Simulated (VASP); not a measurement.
Set up this calculation in VASP 6.6.1, as the native input.

| Item | Value |
| --- | --- |
| Task | relaxation of the atoms |
| Functional | PBEsol |
| Potentials or basis | VASP PAW PBE potentials, release 64 (Y_sv, N) |
| Cutoff | 520 eV |
| k mesh | 8 × 8 × 1 |
| Occupations | gaussian, width 0.03 eV |
| Spin | no spin polarisation |
| Dipole correction | yes |
| Further INCAR settings | ALGO = Normal; EDIFF = 1e-06; IBRION = 2; EDIFFG = -0.01; NSW = 90 |

The structure of YN lies in POSCAR:

```
YN
1.0
    3.4324801700      0.0000000000      0.0000000000
    0.0000000000      3.4324801700      0.0000000000
    0.0000000000      0.0000000000     26.1356500000
Y N
6 6
Direct
    0.0000000000      0.0000000000      0.2678334000
    0.5000000000      0.5000000000      0.3607000400
    0.0000000000      0.0000000000      0.4535666800
    0.5000000000      0.5000000000      0.5464333200
    0.0000000000      0.0000000000      0.6392999600
    0.5000000000      0.5000000000      0.7321666000
    0.5000000000      0.5000000000      0.2678334000
    0.0000000000      0.0000000000      0.3607000400
    0.5000000000      0.5000000000      0.4535666800
    0.0000000000      0.0000000000      0.5464333200
    0.5000000000      0.5000000000      0.6392999600
    0.0000000000      0.0000000000      0.7321666000
```

The cell was built by a generator and needn't be a form met in nature.

The input as run:

INCAR

```
SYSTEM = YN
PREC     = Accurate       ! precision mode
ENCUT    = 520            ! plane-wave cutoff, eV
EDIFF    = 1E-6           ! SCF threshold, eV
ISMEAR   = 0              ! smearing method
SIGMA    = 0.03           ! smearing width, eV
LREAL    = .FALSE.        ! projectors in reciprocal space
LASPH    = .TRUE.         ! aspherical terms in the spheres
NELM     = 120            ! most SCF steps
ALGO     = Normal         ! electronic algorithm
ISIF     = 2              ! what is computed and relaxed
LWAVE    = .FALSE.        ! write WAVECAR
LCHARG   = .FALSE.        ! write CHGCAR
LDIPOL   = .TRUE.       
IDIPOL   = 3            
DIPOL    = 0.5 0.5 0.500
GGA      = PS             ! functional
IBRION   = 2              ! ionic algorithm
NSW      = 90             ! ionic steps
EDIFFG   = -0.01          ! ionic threshold
KPAR     = 4
```

KPOINTS

```
Automatic mesh
0
G
  8 8 1
  0 0 0
```

Potentials or basis: VASP PAW PBE potentials, release 64 (Y_sv, N).

Command:

```console
$ cat potpaw_PBE.64/Y_sv/POTCAR potpaw_PBE.64/N/POTCAR > POTCAR
$ mpirun -np 4 vasp_std > vasp.out
```

Results of the run:

```json
{
 "Energy gained by relaxing": "6.4 meV/atom",
 "Ionic steps": "14",
 "Largest force after relaxing": "0.006 eV/Å",
 "Band gap on the k mesh": "0.08 eV, direct"
}
```

Caveat: the PAW data sets were made with another functional, which shifts forces and pressure a little.

Wall time 8 min on 4 MPI ranks on Intel(R) Xeon(R) 6975P-C (Granite Rapids), with other jobs on the host, peak memory 0.57 GiB a rank.
